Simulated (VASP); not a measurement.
**Results of a VASP single-point calculation on GeSe (strained rocksalt)**

POSCAR

```
Ge Se
 1.0000000000000000
     0.0000000000000000    2.8108905653999998    2.8671083767000001
     2.8108905653999998    0.0000000000000000    2.8671083767000001
     2.8108905653999998    2.8108905653999998    0.0000000000000000
 Ge  Se
   1   1
Cartesian
  0.0000000000000000  0.0000000000000000  0.0000000000000000
  2.8108905653999998  2.8108905653999998  2.8671083767000001
```

```
gap between bands v and c : 0.00 eV
least direct gap          : 0.00 eV
```

Band v is the last that the valence electrons fill when counted band by band, and c is the next. Levels in eV from the top of v:

```tsv
point	v−1	v	c	c+1
Γ	-2.38	-2.15	3.61	4.14
X	-4.26	-4.00	2.85	5.14
K	-3.53	-2.96	3.42	3.54
L	-2.04	-0.02	0.06	0.58
W	-5.34	-0.93	1.11	5.24
```

Task: Which of these levels of theory gave these results?
A. r²SCAN
B. LDA
C. PBEsol
D. PBE with spin–orbit coupling
E. HSE06
F. PBE0
G. PBE

Result: G.

The INCAR was:

```
LELF = .TRUE.
PREC = Accurate
LWAVE = .FALSE.
EDIFF = 1E-7
LASPH = .TRUE.
SIGMA = 0.02
GGA = PE
NELM = 120
LCHARG = .TRUE.
ISMEAR = -1
ISIF = 2
ENCUT = 520
IBRION = -1
NSW = 0
NBANDS = 17
LREAL = .FALSE.
```

The PBE single point behind this (2 atoms in its input) took 52 s (wall time) on one MPI rank of Intel Xeon Platinum 8488C. Command: `mpirun -np 1 vasp_std`. The host was shared with other jobs.
